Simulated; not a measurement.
Relaxed sheet of InH2N (a trial structure of the chair type), cell area A = 10.879 Å²:

```
CELL_PARAMETERS angstrom
3.54423 0.00000 0.00000
-1.77211 3.06939 0.00000
0.00000 0.00000 32.00000
ATOMIC_POSITIONS crystal
In 0.33333 0.66667 0.51251
N 0.66667 0.33333 0.48766
H 0.33333 0.66667 0.56639
H 0.66667 0.33333 0.45563
```

The calculation used DFT PBE+D3(BJ), scalar-relativistic, plane waves, PAW. Plane waves to 420 eV, a k mesh through Γ of 9×9×1 on the computed 4-atom cell and Gaussian smearing (0.02 eV); no spin polarisation. The sheet is isolated along c (Coulomb cut-off).

Under biaxial strain, atoms relaxed, stress positive in compression; ΔE is the free energy at this smearing, of which the stress is the derivative:

| strain (%) | σxx (N/m) | σyy (N/m) | ΔE (meV/cell) | thickness (Å) |
| --- | --- | --- | --- | --- |
| -2 | 1.624 | 1.624 | 21.24 | 3.574 |
| +2 | -1.378 | -1.378 | 19.42 | 3.517 |

(1) Which in-plane elastic constants follow from the stresses?

(2) Do the energies agree?

(3) The unstrained thickness between the outer atoms is 3.544 Å. How does it respond?

(4) The gap on the k mesh is 2.355 eV at −2 %, 2.284 eV unstrained and 2.184 eV at +2 %. What is its slope?

## Answers

(1) With εxx = εyy = ε the tension along x is (C11 + C12)ε. The central difference gives C11 + C12 = (1.624 − (-1.378))/0.04 = 75.0 N/m and C22 + C12 = 75.0 N/m. The layer modulus for a change of area, (C11 + C22 + 2C12)/4, is 37.5 N/m.

(2) The second difference [ΔE(−ε) + ΔE(+ε)]/(A·ε²) = (21.24 + 19.42) meV/(10.879 Å² × 0.0004) × 16.02 N/m per eV/Å² = 149.7 N/m should equal C11 + C22 + 2C12 = 150.1 N/m; they differ by 0.3 %, so the two routes agree. The stress in compression and in tension differ in size because of the third-order constants.

(3) d ln t/dε = (3.517 − 3.574)/(3.544 × 0.04) = -0.40: the sheet thins as it is stretched, as its bonds turn towards the plane.

(4) On the stretched side -50 meV a percent, on the compressed side -36 meV a percent.

The sheet is softer in tension than in compression, as expected of an anharmonic bond potential whose repulsive wall is steeper than its attractive side. Its thinning can't come from bond rotation alone: with In–N lengths held fixed, a sheet this weakly buckled would flatten far more for the same strain. The In–N bonds must therefore take up much of the strain by stretching, while the N–H and In–H bonds, normal to the plane, probably change little.

The same stretching offers a likely reason for the narrowing gap. Weaker In–N overlap reduces the bonding–antibonding separation, and would lower a conduction edge of In s and N s antibonding character, though the orbital character of the edges remains an inference. The strain trend is more trustworthy than the gap itself, which a semilocal functional usually places too low. Equal biaxial strain fixes only the sum of C11 and C12, so neither the in-plane Young's modulus nor Poisson's ratio nor the shear stiffness follows.

Wall-clock times with 4 atoms in the input, where recorded: PBE+D3(BJ) cell relaxation, 9.7 s; PBE+D3(BJ) relaxation (5 runs), 17 to 26 s each. They ran on one thread (processor not recorded). This isn't a like-for-like benchmark. The program was a development build.
